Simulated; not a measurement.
Level of theory: DFT PBE, scalar-relativistic, plane waves, PAW. Cutoff 420 eV, Γ-centred meshes of about 0.25 Å⁻¹ or finer for metals and 0.3 Å⁻¹ for insulators (2π included), Gaussian smearing. No spin polarisation.

Relaxed structures of Ga₅SiTe₂, with energies over the first row. Coordination counts Si or Te atoms around Ga (for each partner element, those within 1.25 times its shortest distance or 1.15 times the sum of covalent radii, where it is the nearest in units of that sum or under 1.3; a plus sign parts groups by distance over the sum of covalent radii; the shortest distance is added where it exceeds 1.18 times the sum of covalent radii; a slash parts the counts of unlike sites).

| # | form | sites | V (Å³/atom) | coordination | ΔE (meV/atom) |
| --- | --- | --- | --- | --- | --- |
| 1 | I4/mcm | Ga 16k, 4b; Si 4a; Te 8h | 23.4 | Ga 4/6 | 0 |
| 2 | I4/mcm | Ga 16l, 4c; Si 4a; Te 8h | 22.0 | Ga 3+1/6 | 6 |

A further structure, relaxed alike:

```
Ga Si Te
1.0
     6.00626    0.00000    0.00000
     0.00000    6.00626    0.00000
     0.00000    0.00000    6.09700
Ga Si Te
5 1 2
Direct
  0.75215 0.24785 0.79119
  0.50000 0.50000 0.00000
  0.24785 0.24785 0.20881
  0.24785 0.75215 0.79119
  0.75215 0.75215 0.20881
  0.00000 0.00000 0.00000
  0.50000 0.00000 0.50000
  0.00000 0.50000 0.50000
```

**Question.** Where does it fall in the ranking, and at what energy?

**Answer.** It is the lowest, 152 meV/atom below row 1, with space group P-42m (No. 111) and 27.5 Å³/atom. Counting Si or Te atoms around Ga, this cell has Ga 3/8 from 4.3 Å and row 1 has Ga 4/6. Around Ga on a site of symmetry m lie 1 Si at 2.46 Å, 1 Ga at 2.49 Å and 2 Te at 2.77 Å; Ga on a site of symmetry -42m has 4 Ga at 2.49 Å; around Si lie 4 Ga at 2.46 Å; Te has 4 Ga at 2.77 Å.

For metals, differences of a few meV/atom aren't resolved. These runs have no spin–orbit coupling, which can matter for Te. In P-42m an odd number of electrons in the primitive cell allows no gap without spin; a larger cell or a magnetic state could open one. With atoms moved at random, the further cell came back. Row 1 and row 2 had no clear such test and can be saddle points. Some candidate types were left out of the draw beforehand, so a known form may be missing.

Wall times, where recorded: PBE cell relaxation (3 runs, 8 to 16 atoms), 2.7 to 5.1 min each on one thread; PBE phonon run, 6 min on 3 threads. They ran on Intel Xeon 6975P-C (Granite Rapids). Launch command of the longest: `dft run input.yaml --threads 3 --pin off --max-ram 7680MiB --backend cpu --events-out ev --progress --plain --runs-dir out`. Each time covers all that its run computed. The hosts were shared, and the program was a development build.
